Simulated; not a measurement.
All numbers below come from DFT PBE, scalar-relativistic, plane waves, PAW. All cells share a 420 eV cutoff and Γ-centred k meshes spaced at most about 0.3 Å⁻¹ (about 0.25 or finer for metals, 2π included). No spin polarisation in the final relaxations.

These are static total energies at zero pressure. All come from trial cells, and lower structures may exist.

Question: Order these relaxed structures of MgNi2S3 by energy, lowest first, with the energy over the lowest of them.
A.

Space group P-3m1 (No. 164). a = 3.496 Å, b = 3.496 Å, c = 8.335 Å, α = 90.00°, β = 90.00°, γ = 120.00°
```
atom  site  symmetry       x       y       z
  Mg    1a      -3m. 0.0000  0.0000  0.0000
  Ni    2d       3m. 0.3333  0.6667  0.6631
   S    2d       3m. 0.6667  0.3333  0.8059
   S    1b      -3m. 0.0000  0.0000  0.5000
```

B.

Space group P6_3/mmc (No. 194). a = 3.537 Å, b = 3.537 Å, c = 16.455 Å, α = 90.00°, β = 90.00°, γ = 120.00°
```
atom  site  symmetry       x       y       z
  Mg    2a      -3m. 0.0000  0.0000  0.0000
  Ni    4e       3m. 0.0000  0.0000  0.6718
   S    2d      -6m2  0.3333  0.6667  0.7500
   S    4f       3m. 0.3333  0.6667  0.0970
```

Answer: B (0 meV/atom), A (26 meV/atom). Forms: B Mg and Ni ordered on nickel arsenide sites, P6_3/mmc; A Mg and Ni ordered on rock salt sites, P-3m1. Counting S atoms around Mg and Ni (those within 1.25 times the shortest such distance or 1.15 times the sum of covalent radii): B has Mg 6, Ni 6; A has Mg 6, Ni 6.

No Hubbard U is applied to the 3d shell of Ni. Trial moments died out on the coarse mesh in P6_3/mmc and P-3m1; another magnetic start might hold. With atoms moved at random, P-3m1 came back. Other cells relaxed within their symmetry can be saddle points. Some candidate types were left out of the draw beforehand, so a known form may be missing.

Wall times with 6 to 12 atoms in the input, where recorded: PBE single point (2 runs), 3.9 to 8.1 s each; PBE cell relaxation (2 runs), 39 to 57 s each. They ran on one thread of AMD EPYC 9B45 (Zen 5). Launch command: `dft run input.yaml --threads 1 --pin off --max-ram 2560MiB --backend cpu --events-out ev --progress --plain --runs-dir out`. This isn't a like-for-like benchmark. The hosts were shared, and the program was a development build.
